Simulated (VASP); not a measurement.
# Pt: energy along a vibration (SMASS = -2)

Pt, P4/nmm (no. 129), 2 atoms in the cell. R2SCAN, energy along a line of displacements; PAW potentials Pt (PBE set).

Space group without the displacement: Im-3m (no. 229); Mode: mode at H; Step along the mode (Å): 0.02.

## Input

INCAR:
```
SYSTEM = Pt
ALGO = Normal
EDIFF = 1E-7
ENCUT = 350
IBRION = 0
ISMEAR = 1
ISYM = 0
IWAVPR = 11
KPAR = 2
LASPH = .True.
LCHARG = .False.
LMIXTAU = .True.
LREAL = .False.
LWAVE = .False.
METAGGA = R2SCAN
NELMIN = 4
NSW = 9
POTIM = 1
PREC = Accurate
SIGMA = 0.15
SMASS = -2
```

KPOINTS:
```
Automatic mesh
0
Gamma
  12 12 12
  0 0 0
```

POSCAR:
```
Pt
1.0
    3.1684400000      0.0000000000      0.0000000000
    0.0000000000      3.1684400000      0.0000000000
    0.0000000000      0.0000000000      3.1684400000
Pt
2
Direct
   -0.0126245092      0.0000000000      0.0000000000
    0.5126245092      0.5000000000      0.5000000000

    0.0100000000   0.0000000000   0.0000000000
   -0.0100000000   0.0000000000   0.0000000000
```

Commands:
```
cat potpaw_PBE.64/Pt/POTCAR > POTCAR
mpirun -np 2 vasp_std > vasp.out
```

## Result

- Harmonic frequency (THz, negative if unstable): 3.78
- Force constant (eV/Å²): 5.69
- Cubic term (eV/Å³): 0.0
- Quartic term (eV/Å⁴): 18

Energy along the mode:

| Displacement (Å) | Energy (meV) |
|---|---|
| -0.080 | 18.941 |
| -0.060 | 10.476 |
| -0.040 | 4.571 |
| -0.020 | 1.125 |
| 0.000 | 0.000 |
| 0.020 | 1.125 |
| 0.040 | 4.571 |
| 0.060 | 10.475 |
| 0.080 | 18.941 |

OSZICAR:
```
N       E                     dE             d eps       ncg     rms          rms(c)
DAV:   1    -0.225681563783E+02   -0.22568E+02   -0.84833E+03 27574   0.990E+02
DAV:   2    -0.108230541718E+03   -0.85662E+02   -0.81719E+02 28080   0.229E+02
DAV:   3    -0.109427230950E+03   -0.11967E+01   -0.11831E+01 27684   0.279E+01
DAV:   4    -0.109434027913E+03   -0.67970E-02   -0.67964E-02 26872   0.226E+00
DAV:   5    -0.109434107028E+03   -0.79116E-04   -0.79114E-04 28222   0.253E-01    0.158E+01
DAV:   6    -0.102536476703E+03    0.68976E+01   -0.41661E+00 24820   0.195E+01    0.820E+00
DAV:   7    -0.102693315497E+03   -0.15684E+00   -0.13102E-01 24616   0.410E+00    0.410E+00
DAV:   8    -0.102602175363E+03    0.91140E-01   -0.30612E-01 24520   0.552E+00    0.106E+00
DAV:   9    -0.102784044903E+03   -0.18187E+00   -0.84737E-02 24448   0.287E+00    0.635E-02
DAV:  10    -0.102783511827E+03    0.53308E-03   -0.13310E-03 27262   0.333E-01    0.138E-01
DAV:  11    -0.102785416275E+03   -0.19044E-02   -0.10020E-03 25234   0.335E-01    0.411E-02
DAV:  12    -0.102785575677E+03   -0.15940E-03   -0.16131E-04 25552   0.115E-01    0.741E-03
[... left out ...]
DAV:   3    -0.102785651732E+03   -0.22592E-03   -0.48805E-04 26350   0.193E-01    0.596E-02
DAV:   4    -0.102785441273E+03    0.21046E-03   -0.67740E-04 25594   0.205E-01    0.181E-02
DAV:   5    -0.102785475150E+03   -0.33876E-04   -0.58728E-04 27304   0.240E-01    0.142E-02
DAV:   6    -0.102785626288E+03   -0.15114E-03   -0.11868E-04 26416   0.110E-01    0.984E-03
DAV:   7    -0.102785623778E+03    0.25096E-05   -0.14365E-05 28396   0.254E-02    0.119E-03
DAV:   8    -0.102785623531E+03    0.24648E-06   -0.95929E-07 25684   0.939E-03    0.809E-04
DAV:   9    -0.102785624014E+03   -0.48251E-06   -0.17805E-07 18626   0.539E-03    0.618E-04
DAV:  10    -0.102785624018E+03   -0.37846E-08   -0.39490E-08 12584   0.196E-03
      9 T= 15642. E= -.10076376E+03 F= -.10278562E+03 E0= -.10278613E+03  EK= 0.20219E+01 SP= 0.00E+00 SK= 0.00E+00
```

Limits: NELMIN = 4 forces that many electronic steps, so a loose EDIFF looks better here than it is.

VASP 6.6.1 took 1285 s on 2 cores (Intel Xeon Platinum 8375C @ 2.90GHz (Ice Lake)), a shared host.
